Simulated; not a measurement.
Theory: DFT PBE, scalar-relativistic, plane waves, PAW, and for the lanthanide a 4f-in-core norm-conserving potential. All cells share a 690 eV cutoff and Γ-centred k meshes spaced at most about 0.3 Å⁻¹ (about 0.25 or finer for metals, 2π included). No spin polarisation.

Each guess is relaxed in cell and atoms at zero pressure, on a coarse mesh first where it starts far from rest and then on a converged one. The steps can't lower the symmetry of the start, but it can rise. Energies are static (0 K, no zero-point motion).

This guess for TmB2 isn't its lowest structure:

```
CELL_PARAMETERS angstrom
0.00000 3.47612 3.47612
3.47612 0.00000 3.47612
3.47612 3.47612 0.00000
ATOMIC_POSITIONS crystal
Tm 0.50000 0.50000 0.50000
Tm 0.75000 0.75000 0.75000
B 0.12500 0.12500 0.12500
B 0.62500 0.12500 0.12500
B 0.12500 0.12500 0.62500
B 0.12500 0.62500 0.12500
```

Question: What does it relax into?

Answer: Fd-3m at 14.0 Å³/atom → Fd-3m (cubic Laves (C15) type) at 11.1 Å³/atom. Conventional cell: a = 6.435 Å. Tm has 12 B at 2.67 Å and 4 Tm at 2.79 Å; B is surrounded by 6 B at 2.28 Å and 6 Tm at 2.67 Å.

```
Tm B
1.0
     0.00000    3.21759    3.21759
     3.21759    0.00000    3.21759
     3.21759    3.21759    0.00000
Tm B
2 4
Direct
  0.50000 0.50000 0.50000
  0.75000 0.75000 0.75000
  0.12500 0.12500 0.12500
  0.62500 0.12500 0.12500
  0.12500 0.62500 0.12500
  0.12500 0.12500 0.62500
```

Question: How far does this end lie above the lowest form of TmB2 relaxed in the same way, and what is that form?

Answer: It lies 1.05 eV/atom above the lowest of the 5 forms computed, a structure that the Crystallography Open Database (COD) lists, of the AlB2 type. Space group P6/mmm (No. 191), hexagonal, a = 3.255 Å, c = 3.762 Å. Tm is surrounded by 12 B at 2.66 Å; B has 3 B at 1.88 Å and 6 Tm at 2.66 Å. That form has 11.5 Å³/atom and no gap on its mesh, nor has the guess's end. Counting B atoms around Tm (those within 1.25 times the shortest such distance or 1.15 times the sum of covalent radii, 1.27 where that leaves under three), the guess's end and the lowest form both have Tm 12. The lowest form holds B–B nets (shortest 1.88 Å); in the guess's end the shortest B–B distance is 2.28 Å.

Some structure types and database cells were kept out of the candidates from the start, so a known form may be missing.

The lanthanide is trivalent by construction, without f bands, f moments or other valences.
